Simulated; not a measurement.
The elements of this relaxed trial crystal are hidden behind letters.

```
lattice vectors (Å)
   5.0383    0.0000    0.0000
   0.0000    5.0383    0.0000
   0.0000    0.0000    5.0383
fractional positions
X 0.5000 0.0000 0.0000
X 0.0000 0.0000 0.5000
X 0.0000 0.5000 0.0000
Z 0.5000 0.5000 0.5000
Q 0.7463 0.2537 0.2537
Q 0.2537 0.2537 0.7463
Q 0.7463 0.7463 0.7463
Q 0.2537 0.7463 0.2537
Q 0.2537 0.7463 0.7463
Q 0.7463 0.7463 0.2537
Q 0.2537 0.2537 0.2537
Q 0.7463 0.2537 0.7463
```

These are results of DFT PBE, scalar-relativistic, plane waves, PAW, not measurements. Plane waves to 420 eV, a 6×6×6 mesh through Γ for the 12-atom cell and 0.02 eV Gaussian smearing; no spin polarisation.

```
Space group                               : Pm-3m (No. 221)
Conventional cell                         : a = 5.038 Å
Volume per atom                           : 10.66 Å³
Density                                   : 9.24 g/cm³
Formation energy                          : −3.187 eV/atom
Gap on the 6×6×6 mesh of the 12-atom cell : 1.55 eV
```

Energies are uncorrected and count from the elements' standard states at the same level.

Problem. X is a d-block element of period 6, Z is a d-block element of period 4 and Q is a p-block element of period 2. Which elements are they?

Solution. X = Hf, Z = Ti, Q = O, so the formula is Hf3TiO8. Density times volume gives a mean mass of 9.24 × 10.66/1.6605 = 59.3 u per atom, and this set has 59.3 u. Hf has 8 O at 2.19 Å, 4 Ti at 3.56 Å and 8 Hf at 3.56 Å; Ti is surrounded by 8 O at 2.15 Å and 12 Hf at 3.56 Å; around O lie 1 Ti at 2.15 Å, 3 Hf at 2.19 Å and 6 O at 2.48–2.56 Å. Other sets within the hints have nearly the same mass, so mass alone doesn't settle it; this one was computed.

These runs have no spin–orbit coupling, which can matter for Hf. Kohn–Sham gaps at this level usually fall short of measured ones. A structure relaxed within its symmetry needn't be a true minimum.

Wall time of the runs with 12 atoms in the input, where recorded: PBE single point, 38 s; PBE cell relaxation (2 runs), 61 s to 2.6 min each. They ran on one thread of Intel Xeon at 2.7 GHz. Launch command: `dft run input.yaml --threads 1 --pin off --max-ram 2560MiB --backend cpu --events-out ev --progress --plain --runs-dir out`. Each time covers all that its run computed. The hosts were shared, so the times are rough. The program was a development build.
